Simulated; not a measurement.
SrTe: pressure against volume ratio

Plane-wave density functional theory, PAW datasets, Gaussian smearing 0.05 eV: equation of state, the given cell scaled in volume with shape and atoms relaxed at each volume. The results are calculated, by an electronic-structure code.

The cell before it is scaled or strained (space group P-6m2, No. 187):
```
SrTe
1.0
      4.5070     0.0000     0.0000
     -2.2535     3.9031     0.0000
      0.0000     0.0000     4.1643
Sr Te
1 1
Direct
  0.00000 0.00000 0.00000
  0.66670 0.33330 0.50000
```

Settings of every row: paw set soft_2; functional PBEsol; spin treatment none; moment partition spheres; spin axis none; wave cutoff 420 eV; k mesh 8x8x8; symmetry use detected.

Atom hubbard u: 0 on all atoms.

Limits: no spin-orbit coupling, which can matter with elements this heavy; the cell comes from a prototype or a list of computed structures and needn't be the stable phase.

```
row  volume ratio  V (Å³/atom)  pressure (GPa)  energy above given cell (meV per atom)
  1          0.96       35.162            1.45                                    6.31
  2          0.98       35.895           0.673                                    1.46
  3             1       36.628               ?                                       ?
  4          1.02        37.36          -0.654                                    1.59
  5          1.04       38.093          -1.246                                    5.96
```

Question: what pressure should row 3 give?

Worked fit of pressure. Take u = (V_r/V)^(2/3) − 1 with V_r = 36.627 Å³ an atom, which is twice the finite (Eulerian) strain; such expansions in the strain, on which the Birch-Murnaghan equation of state is built, carry the rest volume and the bulk modulus. The shown rows have u = 0.02759, 0.01355, -0.01312, -0.02582. Least squares give pressure = −0.0212 + 50.167 × u + 110.6 × u² GPa; a straight line predicts inner rows, each left out in turn, worse (root mean square 0.047 against 0.015 GPa). The rows lie off it by 0.003, -0.006, 0.006, -0.003 (root mean square 0.0047 GPa). The pressure vanishes at u = 0.0004, or V = 36.6 Å³ an atom, and there the bulk modulus with shape and atoms relaxed is B = −V dP/dV = (2/3)(1 + u) dP/du = 33.5 GPa. The withheld row has u = -2e-05, so the fit gives −0.0212 + 50.167 × (-2e-05) + 110.6 × (-2e-05)² = -0.022 GPa.

The calculation gave -0.032 GPa. The fit lies 0.010 GPa (31 % of the value, 0.37 % of the column's range) above it; its largest miss of a shown row is 0.006 GPa.

The other values of row 3: energy above given cell 0 meV per atom.

Wall time of the runs with 2 atoms in the input, where recorded: PBEsol fixed-volume relaxation (4 runs), 7.8 to 11 s each; PBEsol single point, 12 s. They ran on 4 threads (processor not recorded). The times give a sense of scale, and aren't a controlled comparison. The program was a development build.
